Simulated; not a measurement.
# Property card for LaPt$_{2}$

Method: DFT PBE, scalar-relativistic, plane waves, PAW.

Cutoff 420 eV; k points 12×12×12 on the computed 3-atom cell (Γ-centred); Gaussian smearing, width 0.10 eV; no spin polarisation.

The structure is relaxed at this level of theory with its symmetry kept, and needn't be the ground state of this composition.

```xyz
3
Lattice="4.5080 0.0000 0.0000 -2.2540 3.9040 0.0000 0.0000 0.0000 3.9733" Properties=species:S:1:pos:R:3 pbc="T T T"
La    0.0000    0.0000    0.0000
Pt    2.2540    1.3013    1.9866
Pt    0.0000    2.6027    1.9866
```

| Property | Result |
| --- | --- |
| Space group | P6/mmm (No. 191) |
| Volume per atom | 23.31 Å³ |
| Formation energy from the elements' standard states (uncorrected) | -0.978 eV/atom |
| Kohn–Sham band gap | none (metal) |
| Density of states at the Fermi level | 5.4 states/eV per cell |
| Orbital (Löwdin) character within 0.5 eV of the Fermi level | Pt 5d 46 %, La 5d 30 %, La 6s 8 %, unprojected 5 % |
| Bader charge by site (e) | La (1 in the cell) 1.67, Pt (2 in the cell) -0.84 |

Spin-orbit coupling is left out, which matters for the bands of heavy elements. Spin polarisation was left out, and a magnetic state may lie lower.

The cell was found from a structure generator's guess, not taken from experiment. Löwdin shares on free-atom orbitals overweight diffuse shells.

Wall time of the runs with 3 atoms in the input, where recorded: PBE cell relaxation, 30 s; PBE single point, 35 s. They ran on one thread of Intel Xeon 6975P-C (Granite Rapids). Launch command: `dft run input.yaml --threads 1 --pin off --max-ram 2560MiB --backend cpu --events-out ev --progress --plain --runs-dir out`. This isn't a like-for-like benchmark. The hosts were shared with other jobs. The program was a development build.
